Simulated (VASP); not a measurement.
# TiCo: Co into a neighbouring Co vacancy, part 2 of 4

Aim: the barrier for one hop in TiCo: Co into a neighbouring Co vacancy. The start is a computed cell from the Materials Project.

VASP 6.6.1; PBE, spin-polarised from a ferromagnetic start; plane waves and PAW (Co, Ti).

So far. Step 2 (Relax the host): The run ended after 3 ionic steps, 0.008 eV below its first step, once forces and stress met EDIFFG = -0.02.

## 3. Relax the start

System of this step: Ti8Co7. The cell holds 15 atoms: 7 Co and 8 Ti. Its edges and angles: a = 5.928 Å, b = 5.928 Å, c = 5.928 Å, α = 90.0°, β = 90.0°, γ = 90.0°. It derives from TiCo. Nearest the centre at fractional (0.250, 0.250, 0.500): Co1 at 1.49 Å, Ti11 at 2.05 Å, Ti15 at 2.08 Å, Ti13 at 2.11 Å, Ti9 at 2.16 Å, Co2 at 3.29 Å, Co5 at 3.30 Å, Co4 at 3.30 Å.

A path needs two true minima; the start is relaxed with symmetry off.

File INCAR:

```
SYSTEM = Ti8Co7
PREC = Normal
ENCUT = 280
EDIFF = 1E-05
NELM = 120
ISMEAR = 1
SIGMA = 0.15
LREAL = Auto
ALGO = Fast
GGA = PE
NBANDS = 83
ISPIN = 2
MAGMOM = 2 2 2 2 2 2 2 1 1 1 1 1 1 1 1
LASPH = .TRUE.
LMAXMIX = 4
LORBIT = 11
LWAVE = .FALSE.
LCHARG = .FALSE.
NCORE = 5
IBRION = 2
NSW = 60
ISIF = 2
EDIFFG = -0.05
POTIM = 0.4
MAXMIX = 40
ISYM = 0
```

File POSCAR:

```
Ti8Co7
1.0
    5.9283058330      0.0000000000      0.0000000000
    0.0000000000      5.9283058330      0.0000000000
    0.0000000000      0.0000000000      5.9283058330
Co Ti
7 8
Direct
    0.2511658784      0.2527718480      0.7511147774
    0.2456036100      0.7530543494      0.2515059094
    0.2481885103      0.7519604863      0.7512299379
    0.7509922987      0.2500958866      0.2518444156
    0.7475154653      0.2494503997      0.7483735005
    0.7520202946      0.7501340083      0.2490133547
    0.7473621183      0.7491323247      0.7500274688
   -0.0009297864      0.0043657121      0.0033963306
   -0.0091465000     -0.0063728603      0.4994103810
   -0.0014243206      0.5007207557      0.0007331671
    0.0071448364      0.4962484366      0.4987260947
    0.5068915864      0.0021817464      0.0022369405
    0.4982659249     -0.0055600207      0.5005649666
    0.5003677748      0.4958593497     -0.0023049643
    0.4997569502      0.4968127433      0.4996684720
```

File KPOINTS:

```
Automatic mesh
0
Monkhorst-Pack
3 3 3
0 0 0
```

PAW data sets: Co and Ti (PBE family, release 64).

Launch:

```sh
$ mpirun -np 5 vasp_std
```

Output:

```text
[banner, memory and clock lines left out]
running    5 mpi-ranks, on    1 nodes
 distrk:  each k-point on    5 cores,    1 groups
 distr:  one band on    5 cores,    1 groups

 POSCAR found type information on POSCAR CoTi
 POSCAR found :  2 types and      15 ions
 [... a notice as in an earlier step ...]

 LDA part: xc-table for (Slater+PW92), standard interpolation
 POSCAR, INCAR and KPOINTS ok, starting setup
 FFT: planning ... GRIDC
 FFT: planning ... GRID_SOFT
 FFT: planning ... GRID
 WAVECAR not read
 entering main loop
       N       E                     dE             d eps       ncg     rms          rms(c)
DAV:   1     0.451495545827E+03    0.45150E+03   -0.23432E+04  4792   0.752E+02
DAV:   2    -0.854032754973E+02   -0.53690E+03   -0.49054E+03  4648   0.217E+02
DAV:   3    -0.127783992511E+03   -0.42381E+02   -0.38413E+02  5042   0.758E+01
DAV:   4    -0.129060072132E+03   -0.12761E+01   -0.12538E+01  5201   0.144E+01
DAV:   5    -0.129079501133E+03   -0.19429E-01   -0.19414E-01  5585   0.152E+00    0.478E+01
RMM:   6    -0.122066476773E+03    0.70130E+01   -0.63587E+01  4648   0.401E+01    0.282E+01
RMM:   7    -0.148906360000E+03   -0.26840E+02   -0.47729E+01  4664   0.257E+01    0.788E+01
RMM:   8    -0.116924459243E+03    0.31982E+02   -0.35849E+01  4648   0.320E+01    0.130E+01
RMM:   9    -0.117022114050E+03   -0.97655E-01   -0.38496E+00  4648   0.808E+00    0.119E+01
RMM:  10    -0.115985418391E+03    0.10367E+01   -0.13507E+00  4658   0.523E+00    0.542E+00
RMM:  11    -0.115941778159E+03    0.43640E-01   -0.34245E-01  4668   0.230E+00    0.469E+00
RMM:  12    -0.115862543975E+03    0.79234E-01   -0.12953E-01  4660   0.148E+00    0.274E+00
RMM:  13    -0.115848655782E+03    0.13888E-01   -0.42298E-02  4681   0.604E-01    0.216E+00
RMM:  14    -0.115850844167E+03   -0.21884E-02   -0.37748E-02  4681   0.760E-01    0.203E+00
RMM:  15    -0.115839443133E+03    0.11401E-01   -0.27946E-02  4659   0.723E-01    0.123E+00
RMM:  16    -0.115840742662E+03   -0.12995E-02   -0.15279E-02  4661   0.484E-01    0.761E-01
RMM:  17    -0.115840462975E+03    0.27969E-03   -0.72952E-03  4672   0.361E-01    0.724E-01
RMM:  18    -0.115839513229E+03    0.94975E-03   -0.36873E-03  4658   0.246E-01    0.413E-01
RMM:  19    -0.115839586461E+03   -0.73232E-04   -0.21022E-03  4650   0.158E-01    0.310E-01
RMM:  20    -0.115839948299E+03   -0.36184E-03   -0.10113E-03  4712   0.122E-01    0.355E-01
RMM:  21    -0.115840026793E+03   -0.78493E-04   -0.12502E-03  4701   0.126E-01    0.195E-01
RMM:  22    -0.115840250819E+03   -0.22403E-03   -0.51686E-04  4648   0.735E-02    0.201E-01
RMM:  23    -0.115840303185E+03   -0.52366E-04   -0.26325E-04  4653   0.629E-02    0.156E-01
RMM:  24    -0.115840512402E+03   -0.20922E-03   -0.75676E-04  5053   0.891E-02    0.953E-02
RMM:  25    -0.115840619557E+03   -0.10716E-03   -0.21574E-04  4652   0.443E-02    0.725E-02
RMM:  26    -0.115840675187E+03   -0.55629E-04   -0.14859E-04  4670   0.352E-02    0.493E-02
RMM:  27    -0.115840711950E+03   -0.36764E-04   -0.11435E-04  4638   0.302E-02    0.294E-02
RMM:  28    -0.115840728138E+03   -0.16188E-04   -0.24296E-05  3556   0.168E-02    0.201E-02
RMM:  29    -0.115840736960E+03   -0.88216E-05   -0.14039E-05  3030   0.129E-02
   1 F= -.11584074E+03 E0= -.11584226E+03  d E =-.115841E+03  mag=    -0.9892
 curvature:   0.00 expect dE= 0.000E+00 dE for cont linesearch  0.000E+00
 trial: gam= 0.00000 g(F)=  0.163E+00 g(S)=  0.000E+00 ort = 0.000E+00 (trialstep = 0.100E+01)
 search vector abs. value=  0.163E+00
 bond charge predicted
       N       E                     dE             d eps       ncg     rms          rms(c)
DAV:   1    -0.115975049339E+03   -0.13432E+00   -0.54183E+00  4684   0.622E+00    0.197E+00
RMM:   2    -0.115964338718E+03    0.10711E-01   -0.13075E-01  4648   0.196E+00    0.672E-01
RMM:   3    -0.115966524571E+03   -0.21859E-02   -0.18215E-02  4648   0.455E-01    0.702E-01
RMM:   4    -0.115965326516E+03    0.11981E-02   -0.77043E-03  4648   0.284E-01    0.763E-01
RMM:   5    -0.115965248209E+03    0.78307E-04   -0.38932E-03  4664   0.209E-01    0.533E-01
RMM:   6    -0.115965985928E+03   -0.73772E-03   -0.20115E-03  4669   0.128E-01    0.483E-01
RMM:   7    -0.115966623789E+03   -0.63786E-03   -0.11061E-03  4661   0.921E-02    0.459E-01
RMM:   8    -0.115967645892E+03   -0.10221E-02   -0.14150E-03  4837   0.105E-01    0.433E-01
RMM:   9    -0.115969499706E+03   -0.18538E-02   -0.19421E-02  6236   0.442E-01    0.290E-01
RMM:  10    -0.115971119585E+03   -0.16199E-02   -0.17590E-03  4907   0.159E-01    0.197E-01
RMM:  11    -0.115971690912E+03   -0.57133E-03   -0.26045E-03  5240   0.175E-01    0.103E-01
RMM:  12    -0.115972043636E+03   -0.35272E-03   -0.14973E-03  4835   0.129E-01    0.101E-01
RMM:  13    -0.115972215224E+03   -0.17159E-03   -0.45499E-04  4654   0.865E-02    0.614E-02
RMM:  14    -0.115972284770E+03   -0.69546E-04   -0.17934E-04  4640   0.451E-02    0.436E-02
RMM:  15    -0.115972310433E+03   -0.25663E-04   -0.25038E-04  4769   0.484E-02    0.346E-02
RMM:  16    -0.115972332860E+03   -0.22428E-04   -0.75568E-05  4464   0.319E-02    0.232E-02
RMM:  17    -0.115972343134E+03   -0.10273E-04   -0.34626E-05  3753   0.205E-02    0.131E-02
RMM:  18    -0.115972344715E+03   -0.15817E-05   -0.32155E-05  3558   0.162E-02
   2 F= -.11597234E+03 E0= -.11597029E+03  d E =-.131608E+00  mag=    -1.4087
[...]
3 F= -.11587643E+03 E0= -.11587468E+03  d E =-.356967E-01  mag=    -1.5127
[...]
4 F= -.11603656E+03 E0= -.11603466E+03  d E =-.195828E+00  mag=    -1.7316
[...]
5 F= -.11603694E+03 E0= -.11603502E+03  d E =-.196198E+00  mag=    -1.7005
[...]
6 F= -.11603743E+03 E0= -.11603478E+03  d E =-.196690E+00  mag=    -1.6699
[...]
7 F= -.11604070E+03 E0= -.11603804E+03  d E =-.327754E-02  mag=    -1.6446
[...]
8 F= -.11604451E+03 E0= -.11604176E+03  d E =-.708599E-02  mag=    -1.6598
 curvature:  -2.25 expect dE=-0.208E-02 dE for cont linesearch -0.528E-06
 trial: gam= 0.29274 g(F)=  0.923E-03 g(S)=  0.000E+00 ort =-0.267E-04 (trialstep = 0.189E+01)
 search vector abs. value=  0.117E-02
 bond charge predicted
       N       E                     dE             d eps       ncg     rms          rms(c)
DAV:   1    -0.116045945633E+03   -0.14398E-02   -0.15335E-01  4654   0.104E+00    0.158E-01
RMM:   2    -0.116045811118E+03    0.13451E-03   -0.18615E-03  4648   0.225E-01    0.711E-02
RMM:   3    -0.116045823491E+03   -0.12373E-04   -0.56460E-04  4649   0.886E-02    0.714E-02
RMM:   4    -0.116045806882E+03    0.16609E-04   -0.17886E-04  4648   0.587E-02    0.528E-02
RMM:   5    -0.116045814260E+03   -0.73780E-05   -0.68088E-05  4646   0.344E-02
   9 F= -.11604581E+03 E0= -.11604294E+03  d E =-.130097E-02  mag=    -1.6595
 trial-energy change:   -0.001301  1 .order   -0.001227   -0.001731   -0.000723
 step:   2.7232(harm=  3.2507)  dis= 0.00689  next Energy=  -116.045979 (dE=-0.147E-02)
 reached required accuracy - stopping structural energy minimisation
```

Elapsed: 2.1 min, on 5 MPI ranks of Intel Xeon 6975P-C (Granite Rapids), shared host; peak memory 0.65 GiB.

From OUTCAR (step 3):

```text
 Found     14 irreducible k-points:

   k-points           NKPTS =     14   k-points in BZ     NKDIM =     14   number of bands    NBANDS=     83

   dimension x,y,z NGX =    24 NGY =   24 NGZ =   24
   dimension x,y,z NGXF=    48 NGYF=   48 NGZF=   48

   ENCUT  =  280.0 eV  20.58 Ry    4.54 a.u.   8.09  8.09  8.09*2*pi/ulx,y,z

   NELECT =      95.0000    total number of electrons

 E-fermi :   5.9070

 spin component 1
 k-point     1 :       0.0000    0.0000    0.0000
  band No.  band energies     occupation
    ...
     43       5.5266      1.00098
     44       5.6535      1.01898
     45       5.6659      1.02272
     46       5.8389      0.84372
     47       5.8511      0.79248
     48       6.0804     -0.03465
     49       6.2791     -0.00126
     50       6.2835     -0.00111
     51       6.4528     -0.00000
     52       6.4554     -0.00000
    ...

 k-point     2 :       0.3333    0.0000    0.0000
  band No.  band energies     occupation
    ...
     44       5.6156      1.00959
     45       5.6856      1.02870
     46       5.7388      1.03356
     47       5.7398      1.03329
     48       5.7774      1.00460
     49       5.9113      0.47559
     50       5.9240      0.40483
     51       5.9298      0.37316
     52       5.9828      0.12695
     53       6.1093     -0.03347
    ...

 k-point     3 :       0.0000    0.3333    0.0000
  band No.  band energies     occupation
    ...
     45       5.6955      1.03141
     46       5.7377      1.03385
     47       5.7391      1.03350
     48       5.7837      0.99542
     49       5.9054      0.50879
     50       5.9247      0.40098
     51       5.9303      0.37005
     52       5.9829      0.12675
     53       6.1054     -0.03417
     54       6.1118     -0.03296
    ...

 k-point     4 :       0.0000    0.0000    0.3333
  band No.  band energies     occupation
    ...
     45       5.6959      1.03149
     46       5.7380      1.03377
     47       5.7389      1.03353
     48       5.7829      0.99678
     49       5.9059      0.50605
     50       5.9261      0.39334
     51       5.9291      0.37694
     52       5.9835      0.12462
     53       6.1050     -0.03423
     54       6.1124     -0.03283
    ...

  Total       -4.4905554     -4.5309394     -4.5132111      0.0082242     -0.0520848     -0.0197585
  in kB      -34.5317700    -34.8423175    -34.7059892      0.0632430     -0.4005252     -0.1519400
  external PRESSURE =     -34.6933589 kB  Pullay stress =       0.0000000 kB

  energy-cutoff  :      280.00
  volume of cell :      208.35
      direct lattice vectors                 reciprocal lattice vectors
     5.928305833  0.000000000  0.000000000     0.168682256  0.000000000  0.000000000
     0.000000000  5.928305833  0.000000000     0.000000000  0.168682256  0.000000000
     0.000000000  0.000000000  5.928305833     0.000000000  0.000000000  0.168682256

 POSITION                                       TOTAL-FORCE (eV/Angst)
 -----------------------------------------------------------------------------------
      1.48030      1.47661      4.44833         0.000441      0.017630      0.001977
      1.48162      4.44231      1.48382        -0.014907      0.010753      0.002823
      1.48005      4.44165      4.44859        -0.004398      0.012589      0.001874
      4.44451      1.47744      1.48358         0.001044      0.010248      0.005225
      4.44292      1.47747      4.44832         0.000534      0.008439     -0.005561
      4.44332      4.44173      1.48391         0.006110      0.004549     -0.003900
      4.44472      4.44294      4.44766        -0.009545     -0.003697      0.002341
      0.03509      0.03662      0.03879        -0.014209     -0.016935     -0.011438
      0.02110      0.02053      2.93976         0.006040      0.016300     -0.007313
      0.02690      2.93914      0.02918        -0.007389     -0.035840      0.011169
      0.03614      2.92250      2.93164        -0.021805      0.002858     -0.003370
      2.93466      0.02751      0.03348        -0.001416     -0.009646     -0.006510
      2.91918      0.02821      2.93431         0.038202      0.002223     -0.000570
      2.92544      2.92929      0.03322         0.019089     -0.015000      0.011228
      2.93489      2.92960      2.93602         0.002208     -0.004474      0.002023
 -----------------------------------------------------------------------------------
    total drift:                                0.024232      0.014368     -0.008707

  FREE ENERGIE OF THE ION-ELECTRON SYSTEM (eV)
  ---------------------------------------------------
  free  energy   TOTEN  =      -116.0458142602 eV

  energy  without entropy=     -116.0371916090  energy(sigma->0) =     -116.04294004

 total charge
# of ion       s       p       d       tot
------------------------------------------
    1        0.557   0.483   7.322   8.361
    2        0.557   0.483   7.317   8.357
    3        0.514   0.438   7.329   8.281
    4        0.555   0.482   7.318   8.355
    5        0.513   0.438   7.327   8.277
    6        0.513   0.438   7.329   8.279
    7        0.496   0.432   7.279   8.206
    8        0.555   0.724   2.398   3.677
    9        0.556   0.726   2.401   3.684
   10        0.556   0.726   2.401   3.683
   11        0.555   0.724   2.397   3.676
   12        0.556   0.726   2.401   3.683
   13        0.555   0.725   2.399   3.679
   14        0.556   0.725   2.399   3.680
   15        0.556   0.726   2.400   3.682
--------------------------------------------------
tot          8.149   8.997  70.415  87.560

 magnetization (x)
# of ion       s       p       d       tot
------------------------------------------
    1       -0.006   0.010  -0.125  -0.122
    2       -0.006   0.010  -0.127  -0.123
    3       -0.016   0.010  -0.347  -0.353
    4       -0.007   0.010  -0.158  -0.156
    5       -0.017   0.011  -0.379  -0.385
    6       -0.017   0.011  -0.378  -0.385
    7       -0.021   0.012  -0.944  -0.952
    8        0.004   0.018   0.075   0.097
    9        0.005   0.019   0.077   0.100
   10        0.005   0.019   0.076   0.100
   11        0.004   0.018   0.075   0.098
   12        0.005   0.019   0.076   0.099
   13        0.004   0.018   0.075   0.098
   14        0.004   0.019   0.075   0.098
   15        0.005   0.019   0.076   0.099
--------------------------------------------------
tot         -0.055   0.222  -1.854  -1.686

[... 1 part as in an earlier step ...]

[... 11 further parts left out ...]
```

CONTCAR:

```
Ti8Co7
   1.00000000000000
     5.9283058329999996    0.0000000000000000    0.0000000000000000
     0.0000000000000000    5.9283058329999996    0.0000000000000000
     0.0000000000000000    0.0000000000000000    5.9283058329999996
  Co              Ti
     7     8
Direct
     0.2497008091319030    0.2490778458712915    0.7503550818148235
     0.2499233423148748    0.7493381411729287    0.2502937754596552
     0.2496576877078037    0.7492275585839043    0.7503975672803598
     0.7497100598770043    0.2492171352291693    0.2502531488746982
     0.7494413123360272    0.2492227311852204    0.7503531437491907
     0.7495091246918821    0.7492404695711999    0.2503091740380735
     0.7497457733812009    0.7494448518405072    0.7502405662279080
     0.0059190682025337    0.0061778871034090    0.0065427981665001
     0.0035587922948130    0.0034632736663180    0.4958857855229453
     0.0045373520120080    0.4957808170221506    0.0049221186047513
     0.0060967092946185    0.4929732850863797    0.4945159960881281
     0.4950256801198275    0.0046410132022583    0.0056473088909025
     0.4924142240252624    0.0047585782639240    0.4949662665098365
     0.4934702256564055    0.4941199573686785    0.0056040312823206
     0.4950644802538356    0.4941716206326594    0.4952539899898961
```

The magnetic state follows from one typed start and may not be the lowest.

Relaxation path:

```csv
step,energy less that of the first step (eV),largest force (eV/Å)
1,0.0000,0.9193
2,-0.1316,0.5943
3,-0.0357,0.9115
4,-0.1958,0.1217
5,-0.1962,0.1207
6,-0.1967,0.1100
7,-0.2000,0.0903
8,-0.2038,0.0771
9,-0.2051,0.0383
```

The atoms that moved most (Å):

```csv
atom,dx,dy,dz,length
Ti9,0.075,0.058,-0.021,0.098
Ti13,-0.035,0.061,-0.033,0.078
Ti12,-0.070,0.015,0.020,0.075
Ti14,-0.041,-0.010,0.047,0.063
Ti10,0.035,-0.029,0.025,0.052
Ti8,0.041,0.011,0.019,0.046
Ti15,-0.028,-0.016,-0.026,0.041
Co2,0.026,-0.022,-0.007,0.035
```

The relaxed structure:

```xyz
15
Lattice="5.9283 0.0000 0.0000 0.0000 5.9283 0.0000 0.0000 0.0000 5.9283" Properties=species:S:1:pos:R:3 pbc="T T T"
Co    1.4803    1.4766    4.4483
Co    1.4816    4.4423    1.4838
Co    1.4800    4.4417    4.4486
Co    4.4445    1.4774    1.4836
Co    4.4429    1.4775    4.4483
Co    4.4433    4.4417    1.4839
Co    4.4447    4.4429    4.4477
Ti    0.0351    0.0366    0.0388
Ti    0.0211    0.0205    2.9398
Ti    0.0269    2.9391    0.0292
Ti    0.0361    2.9225    2.9316
Ti    2.9347    0.0275    0.0335
Ti    2.9192    0.0282    2.9343
Ti    2.9254    2.9293    0.0332
Ti    2.9349    2.9296    2.9360
```

Numbers from this step:

- electronic cycles: 111
- electrons: 95
- free energy (TOTEN): -116.0458 eV
- energy at zero smearing: -116.0429 eV
- Fermi energy: 5.907 eV
- moment of the cell, from the last line of the log: -1.659 μB

Spin moment in the PAW sphere by atom:

```csv
atom,spin moment in the PAW sphere (μB)
Co1,-0.122
Co2,-0.123
Co3,-0.353
Co4,-0.156
Co5,-0.385
Co6,-0.385
Co7,-0.952
Ti8,0.097
Ti9,0.100
Ti10,0.100
Ti11,0.098
Ti12,0.099
Ti13,0.098
Ti14,0.098
Ti15,0.099
```

The run ended after 9 ionic steps, 0.205 eV below its first step, once the forces on the free atoms met EDIFFG = -0.05.

(Continued in part 3 of 4.)

[Lines on the potential files, build, host, timing and source positions are cut from VASP's logs without a mark.]

[Logs are printed without paths, hosts, clocks, repeated set-up lines and the standing remarks that a program may print on its own settings, such as how far it seeks lower states.]

[Hosts, paths, dates, database ids (printed as entryN), source tags and the programs' standing remarks are cut or masked in the printed files.]

[Runs that stopped without an error message from VASP are left out.]
